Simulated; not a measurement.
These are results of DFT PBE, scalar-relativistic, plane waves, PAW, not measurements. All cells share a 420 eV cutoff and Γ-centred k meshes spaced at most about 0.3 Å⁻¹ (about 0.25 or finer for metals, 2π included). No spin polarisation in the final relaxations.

All energies are static (0 K, no zero-point motion). All come from trial cells, and lower structures may exist.

Problem. Which of these relaxed structures of W2N is the lowest in energy?
A.

Space group P-3m1 (No. 164). a = 2.821 Å, b = 2.821 Å, c = 5.379 Å, α = 90.00°, β = 90.00°, γ = 120.00°
```tsv
atom	site	symmetry	x	y	z
W	2d	3m.	0.3333	0.6667	0.7692
N	1b	-3m.	0.0000	0.0000	0.5000
```

B.

Space group R-3m:H (No. 166). a = 2.898 Å, b = 2.898 Å, c = 15.150 Å, α = 90.00°, β = 90.00°, γ = 120.00°
```
atom  site  symmetry       x       y       z
   W    6c        3m  0.3333  0.6667  0.9249
   N    3b       -3m  0.6667  0.3333  0.8333
```

Solution. B. It has the anti-cadmium chloride type, space group R-3m (No. 166); the next, A, with the anti-cadmium iodide type, space group P-3m1 (No. 164), lies 173 meV/atom higher. Counting N atoms around W (those within 1.25 times the shortest such distance or 1.15 times the sum of covalent radii, 1.27 where that leaves under three), the lowest and the next both have W 3.

These runs have no spin–orbit coupling, which can matter for W. A magnetic state wasn't ruled out in cells without spin, among them P-3m1. Cells relaxed within their symmetry can be saddle points. The R-3m cell of W2N came from shaking the P-3m1 one. Some structure types and database cells were kept out of the candidates from the start, so a known form may be missing.

Run times: of two of the runs behind this (PBE cell relaxation; inputs of 3 atoms), the shorter needed 2.7 min of wall time and the longer 3.9 min, on one thread of AMD EPYC (Zen 3). Launch command: `dft run input.yaml --threads 1 --pin off --max-ram 2560MiB --backend cpu --events-out ev --progress --plain --runs-dir out`. The hosts were shared with other jobs. The program was a development build.
